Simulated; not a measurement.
Level of theory: DFT PBE, scalar-relativistic, plane waves, PAW. All cells share a 420 eV cutoff and Γ-centred k meshes spaced about 0.3 Å⁻¹ or finer (0.25 for metals, 2π included). No spin polarisation.

Temperature and zero-point effects are left out.

Two forms of K4TeBr2 were relaxed alike.

A.

```cif
data_structure
_symmetry_space_group_name_H-M 'I4mm'
_symmetry_Int_Tables_number 107
_cell_length_a 8.3609
_cell_length_b 8.3609
_cell_length_c 7.9135
_cell_angle_alpha 90.000
_cell_angle_beta 90.000
_cell_angle_gamma 90.000
_cell_volume 553.19
loop_
_atom_site_label
_atom_site_type_symbol
_atom_site_symmetry_multiplicity
_atom_site_Wyckoff_symbol
_atom_site_fract_x
_atom_site_fract_y
_atom_site_fract_z
_atom_site_occupancy
K1 K 8 c 0.25004 0.25004 0.05047 1
Te1 Te 2 a 0.00000 0.00000 0.30089 1
Br1 Br 4 b 0.00000 0.50000 0.29951 1
```

B.

```cif
data_structure
_symmetry_space_group_name_H-M 'I4/mmm'
_symmetry_Int_Tables_number 139
_cell_length_a 6.7431
_cell_length_b 6.7431
_cell_length_c 14.6061
_cell_angle_alpha 90.000
_cell_angle_beta 90.000
_cell_angle_gamma 90.000
_cell_volume 664.13
loop_
_atom_site_label
_atom_site_type_symbol
_atom_site_symmetry_multiplicity
_atom_site_Wyckoff_symbol
_atom_site_fract_x
_atom_site_fract_y
_atom_site_fract_z
_atom_site_occupancy
K1 K 4 e 0.50000 0.50000 0.27196 1
K2 K 4 c 0.50000 0.00000 0.00000 1
Te1 Te 2 a 0.00000 0.00000 0.00000 1
Br1 Br 4 d 0.50000 0.00000 0.25000 1
```

Task: Which is lower in energy, and by how much?

Result: B is lower, by 45 meV/atom. A has space group I4mm (No. 107), 39.5 Å³/atom and a gap of 0.96 eV on its mesh; B has space group I4/mmm (No. 139), 47.4 Å³/atom and a gap of 1.59 eV. Counting Br or Te atoms around K (for each partner element, those within 1.25 times its shortest distance or 1.15 times the sum of covalent radii, where it is the nearest in units of that sum or under 1.3; a plus sign parts groups by distance over the sum of covalent radii; a slash parts the counts of unlike sites), A has K 6 and B has K 2+2/5. The lower one is the more open, so pressure narrows the difference. In A, K is surrounded by 4 Br at 3.55–3.56 Å, 2 Te at 3.55–3.56 Å and 6 K at 3.96–4.18 Å; Te is surrounded by 8 K at 3.55–3.56 Å and 4 Br at 4.18 Å; Br is surrounded by 8 K at 3.55–3.56 Å, 2 Br at 3.96 Å and 2 Te at 4.18 Å. In B, K on a site of symmetry 4mm is surrounded by 1 Te at 3.33 Å and 4 Br at 3.39 Å; Te has 6 K at 3.33–3.37 Å; around Br lie 4 K at 3.39 Å and 2 K at 3.65 Å; 1 more site not described. Both come from trial cells of a structure search, whose lowest cell (Cmmm, 45.6 Å³/atom) lies 31 meV/atom below the lower of the two.

These runs have no spin–orbit coupling, which can matter for Te. Kohn–Sham gaps at this level usually fall short of measured ones. The missing spin–orbit coupling can work the other way here. With atoms moved at random, B came back. A had no clear such test and can be a saddle point. Some structure types and database cells were kept out of the candidates from the start, so a known form may be missing.

Time and hardware: 3 of the runs behind this (PBE cell relaxation; inputs of 7 atoms) took 95 s to 2.4 min of wall time each, on one thread of Intel Xeon Platinum 8488C (Sapphire Rapids). Launch command: `dft run input.yaml --threads 1 --pin off --max-ram 2560MiB --backend cpu --events-out ev --progress --plain --runs-dir out`. The hosts were shared with other jobs. The program was a development build.
